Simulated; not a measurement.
# Mo2N under strain: ¹⁴N nuclear quadrupole resonance

Cell: an entry of the Crystallography Open Database (COD), relaxed with PBE at fixed cell and then changed (z compressed by 1 %, ions relaxed).

```yaml
crystal:
  lattice:
    - [-2.10000, 2.10000, 3.96000]
    - [2.10000, -2.10000, 3.96000]
    - [2.10000, 2.10000, -3.96000]
  atoms:
    - { symbol: Mo, position: [0.26223, 0.26223, 0.00000] }
    - { symbol: Mo, position: [0.01223, 0.51223, 0.50000] }
    - { symbol: Mo, position: [0.48777, 0.98777, 0.50000] }
    - { symbol: Mo, position: [0.73777, 0.73777, 0.00000] }
    - { symbol: N, position: [0.00000, 0.00000, 0.00000] }
    - { symbol: N, position: [0.75000, 0.25000, 0.50000] }
```

Sites (sets of like atoms) are named by element and the number of their first atom in this list.

The numbers come from a DFT calculation (PBE, plane waves and PAW, scalar-relativistic, 420 eV cutoff, Γ-centred 16×16×16 k-points, Fermi–Dirac smearing 0.05 eV).

¹⁴N: I = 1, Q = 20.44 mb (year-2017 value). Static lattice, zero field.

Q: Predict the zero-field ¹⁴N lines of each site.

A: For I = 1 the lines are ν± = (3/4)|C_Q|(1 ± η/3) and ν₀ = |C_Q|η/2.

```
site  atoms  V_zz (10²¹ V/m²)  C_Q (MHz)     η  line frequencies (MHz)
   N   5, 6              1.21      0.597  0.00                   0.448
```

An axis of threefold or higher order runs through N, so V_zz lies along it and η is zero.

The run finds no gap above 0.1 eV (a metal, or nearly one), so the gradients can move by 10 % or more with the k-mesh. Without spin–orbit coupling (the program notes it for Mo) the gradients can shift by some per cent, and by up to a factor of two, as the program warns. At this changed cell the PBE pressure is 13 GPa.

The relaxation (3 steps) took 1.7 min of wall time (95 s of CPU time) and 1.1 GiB at its peak, on 1 thread of Intel Xeon 6975P-C (Granite Rapids) (x86_64; 16 cores open to the job, memory cap 3.0 GiB, no GPU), a shared host with a load of 0.8 a core.
